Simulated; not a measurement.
Two free-standing sheets computed with an electronic-structure code: HgF2 (2H monolayer, relaxed with r2SCAN, a = 3.373 Å); SiS2 (2H monolayer, relaxed with r2SCAN, a = 3.230 Å). These are one-electron levels of isolated sheets against the vacuum level; interface dipoles and quasiparticle corrections are left out. The cells were built from prototypes, so some may not be known phases; spin polarisation is off.

```csv
level,HgF2 valence top (eV),HgF2 conduction bottom (eV),SiS2 valence top (eV),SiS2 conduction bottom (eV)
r2SCAN,-9.69,-7.87,-5.81,-5.35
HSE06,-10.72,-7.61,-6.07,-5.16
PBE0,-11.13,-7.26,-6.43,-4.81
```

(1) Work out the band offsets of the pair with HSE06.

(2) Which type of alignment is that, and where do carriers collect?

(3) What is the lattice mismatch?

(4) Do the edges of SiS2 straddle the water redox levels at pH 0, −4.44 and −5.67 eV?

Answers

(1) Valence offset: -6.07 − (-10.72) = 4.65 eV, with SiS2 on top. Conduction offset: |-7.61 − (-5.16)| = 2.45 eV, with HgF2 lower.

(2) Type III: the conduction bottom of HgF2 lies 1.54 eV below the valence top of SiS2, so charge would flow and shift the levels. All levels in the table give this type.

(3) (3.230 − 3.373)/3.373 = -4.2 %, so a stack forms a moiré pattern or strains both layers.

(4) The conduction bottom, -5.16 eV, lies 0.72 eV below H⁺/H₂, and the valence top, -6.07 eV, 0.40 eV below O₂/H₂O: no.

Time and hardware: 12 timed runs behind this (inputs of 3 atoms) took 5.1 to 91 s of wall time each (median 13 s), on 2 threads of AMD EPYC 7R13 (Zen 3), plus one NVIDIA H100 GPU for 8 of the runs. The hosts were shared with other jobs. The program was a development build.
